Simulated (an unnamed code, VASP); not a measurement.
## ZnH6: VASP beside the unnamed code

```
Zn H
1.0
     5.56452    0.00000    0.00000
     0.00000    5.56452    0.00000
     0.00000    0.00000    5.56452
Zn H
1 6
Direct
  0.00000 0.00000 0.00000
  0.06741 0.50000 0.50000
  0.50000 0.06741 0.50000
  0.93259 0.50000 0.50000
  0.50000 0.93259 0.50000
  0.50000 0.50000 0.06741
  0.50000 0.50000 0.93259
```

Change from the starting cell: species swapped into the EuB6 type (Pm-3m, No. 221).

Alike in both runs: task relaxation of cell and atoms; functional PBE; k mesh 4 × 4 × 4; occupations gaussian, width 0.02 eV; no spin polarisation.

|  | VASP | unnamed code |
| --- | --- | --- |
| version | VASP 6.6.1 | unnamed code |
| potentials or method | VASP PAW PBE potentials, release 64 (Zn, H) | scalar-relativistic, plane waves, PAW |
| plane-wave cutoff (eV) | 600 | 420 |
| valence electrons in the cell | 18 | 18 |

|  | VASP | unnamed code | unnamed code less VASP |
| --- | --- | --- | --- |
| gap on the k mesh at the Fermi level, each at its own relaxed structure (eV) | 4.15 | 4.14 | -0.006 |
| relaxed volume (Å³/atom) | 27.18 | 27.00 | -0.181 |
| relaxed cell length with the largest relative difference (Å) | 5.752 | 5.739 | -0.0128 |

The unnamed code warned: «xc_potential_rough_in_thin_density».

A k mesh can miss the band edges.

Cost of the runs:

|  | VASP | unnamed code |
| --- | --- | --- |
| wall time | not given | 4.4 s |
| run on | 1 core | 1 thread |
| processor | Intel Xeon 6975P-C (Granite Rapids) | AMD EPYC 9R45 (Zen 5) |
| launch command | `mpirun -np 1 vasp_std > vasp.out` | `dft run input.yaml --threads 1 --pin off --max-ram 2048MiB --backend cpu --events-out ev --progress --plain --runs-dir out` |

Each run was timed once on a shared host, so it is rough. The unnamed code's time covers its whole relaxation, of 5 steps. The unnamed code was a development build.
